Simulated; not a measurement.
# ZrO2: the cost of one run

Program: the Python package of the program. Level of theory: DFT PBE+D3(BJ), plane waves, PAW. These are calculated values, not measurements.

## Step 1: The structure

Symmetry: P2_1/c, No. 14, monoclinic system. Conventional cell: a = 5.149 Å, b = 5.202 Å, c = 5.323 Å, α = 90.00°, β = 99.16°, γ = 90.00°. Zr (site symmetry 1) has 7 O at 2.05 to 2.27 Å in its first shell of neighbours. O (site symmetry 1) has 4 Zr at 2.15 to 2.27 Å in its first shell of neighbours. O (site symmetry 1) has 3 Zr at 2.05 to 2.16 Å in its first shell of neighbours.

No structure file is read: the coordinates are typed or built in the script.

## Step 2: The code

Contents of pdos_zro2.py:

```python
import dft as az
import numpy as np

XC = 'PBE'
DISPERSION = 'd3bj'
N_EMPTY = 30


def main() -> None:
    lattice = az.Lattice.of(
        (5.1487, 0.0, 0.0),
        (0.0, 5.2023, 0.0),
        (-0.847762, 0.0, 5.255159),
    )
    sites = [
        ('Zr', (0.2762, 0.0397, 0.209)),
        ('Zr', (0.7238, 0.5397, 0.291)),
        ('Zr', (0.7238, 0.9603, 0.791)),
        ('Zr', (0.2762, 0.4603, 0.709)),
        ('O', (0.449, 0.7559, 0.4792)),
        ('O', (0.551, 0.2559, 0.0208)),
        ('O', (0.551, 0.2441, 0.5208)),
        ('O', (0.449, 0.7441, 0.9792)),
        ('O', (0.0694, 0.3315, 0.3463)),
        ('O', (0.9306, 0.8315, 0.1537)),
        ('O', (0.9306, 0.6685, 0.6537)),
        ('O', (0.0694, 0.1685, 0.8463)),
    ]
    crystal = az.Crystal(lattice=lattice)
    for symbol, position in sites:
        crystal = crystal.atom(symbol, position)

    calc = (
        crystal.calculation()
        .kpoints(4)
        .occupations(az.OccupationsMethod.FIXED)
        .functional(XC, dispersion=DISPERSION)
        .scf(extra_bands=N_EMPTY)
        .density_of_states(projected=True, energy_step=0.05)
    )
    res = calc.run(threads=1)
    rep = res.report

    dos = res.density_of_states()
    energy = np.asarray(dos.energies_ev) - dos.fermi_ev
    curves = {}
    for site in res.projected_density_of_states().sites:
        for shell in site.shells:
            weight = sum(np.sum(curve.g_bin_mean_per_ev, axis=0) for curve in shell.curves)
            name = f'{site.species} {shell.label}'
            curves[name] = curves.get(name, 0) + weight

    step = energy[1] - energy[0]
    windows = [(-6, -3), (-3, 0), (0, 6)]
    print('states by shell in windows of E - E_F (eV):', windows)
    for name, g in curves.items():
        print(f'{name:8s}', ' '.join(f'{step * g[(energy >= a) & (energy < b)].sum():8.3f}' for a, b in windows))
    filled = (energy < 0) & (energy > -6)
    for name, g in curves.items():
        if g[filled].sum() * step > 0.5:
            print(f'centre of {name}: {np.average(energy[filled], weights=g[filled]):.2f} eV')


if __name__ == '__main__':
    main()
```

## Step 3: The run

The run is started by

```console
$ python pdos_zro2.py
```

Q: Estimate wall time and peak memory on 1 thread of Arm Neoverse V1, shared host.

About 27 s, with a peak of 0.53 GiB.
